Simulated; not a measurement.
Level of theory: DFT PBE, scalar-relativistic, plane waves, PAW. Settings: cutoff 420 eV, Γ-centred meshes spaced at most about 0.3 Å⁻¹ (2π included), Gaussian smearing. No spin polarisation.

All energies are static (0 K, no zero-point motion).

Compare these two cells of AgSn2SeI3, each relaxed at this level.

A.

Space group Amm2 (No. 38). a = 4.024 Å, b = 10.384 Å, c = 12.250 Å, α = 90.00°, β = 90.00°, γ = 90.00°
```csv
atom,site,symmetry,x,y,z
Ag,2a,mm2,0.0000,0.5000,0.4997
Sn,4e,m..,0.5000,0.2991,0.2180
Se,2a,mm2,0.0000,0.5000,0.2906
I,2a,mm2,0.0000,0.5000,0.7245
I,4d,m..,0.0000,0.3082,0.0246
```

B.

Space group P1 (No. 1). a = 4.472 Å, b = 7.509 Å, c = 8.305 Å, α = 90.69°, β = 103.60°, γ = 90.76°
```json
{"atom": "Ag", "site": "1a", "symmetry": "1", "x": "0.8884", "y": "0.0580", "z": "0.0947"}
{"atom": "Sn", "site": "1a", "symmetry": "1", "x": "0.3017", "y": "0.0679", "z": "0.6166"}
{"atom": "Sn", "site": "1a", "symmetry": "1", "x": "0.4383", "y": "0.5234", "z": "0.8900"}
{"atom": "Se", "site": "1a", "symmetry": "1", "x": "0.7901", "y": "0.2411", "z": "0.8232"}
{"atom": "I", "site": "1a", "symmetry": "1", "x": "0.9413", "y": "0.6887", "z": "0.1496"}
{"atom": "I", "site": "1a", "symmetry": "1", "x": "0.4781", "y": "0.1947", "z": "0.3061"}
{"atom": "I", "site": "1a", "symmetry": "1", "x": "0.6620", "y": "0.7261", "z": "0.6197"}
```

**Question.** Which form is favoured at zero pressure, and by what margin per atom?

**Answer.** B is lower, by 84 meV/atom. A has space group Amm2 (No. 38), 36.6 Å³/atom and a gap of 0.87 eV on its mesh; B has space group P1 (No. 1), 38.7 Å³/atom and a gap of 1.61 eV. Counting I or Se atoms around Ag and Sn (for each partner element, those within 1.25 times its shortest distance or 1.15 times the sum of covalent radii, where it is the nearest in units of that sum or under 1.3; a plus sign parts groups by distance over the sum of covalent radii), A has Ag 2+2, Sn 4+2 and B has Ag 4, Sn 3+1. The lower one is the more open, so pressure narrows the difference. In A, Ag has 1 Se at 2.56 Å, 1 I at 2.75 Å and 2 I at 3.22 Å; Sn is surrounded by 2 Se at 3.03 Å, 2 I at 3.11 Å and 2 I at 3.70 Å; Se has 1 Ag at 2.56 Å and 4 Sn at 3.03 Å; I on a site of symmetry mm2 has 1 Ag at 2.75 Å; 1 more site not described. In B, Ag is surrounded by 1 Se at 2.61 Å and 3 I at 2.82–3.00 Å; Sn on its first site has 1 Se at 2.74 Å, 2 I at 3.03–3.05 Å and 1 Se at 3.43 Å; Se is surrounded by 1 Ag at 2.61 Å and 2 Sn at 2.74–2.78 Å; I on its first site has 1 Ag at 2.82 Å and 1 Sn at 2.97 Å; 3 more sites not described. Origin: A, invented; B, invented, then shaken at random and relaxed again.

These runs have no spin–orbit coupling, which can matter for I. Kohn–Sham gaps at this level usually fall short of measured ones. The missing spin–orbit coupling can work the other way here. Cells relaxed within their symmetry can be saddle points.
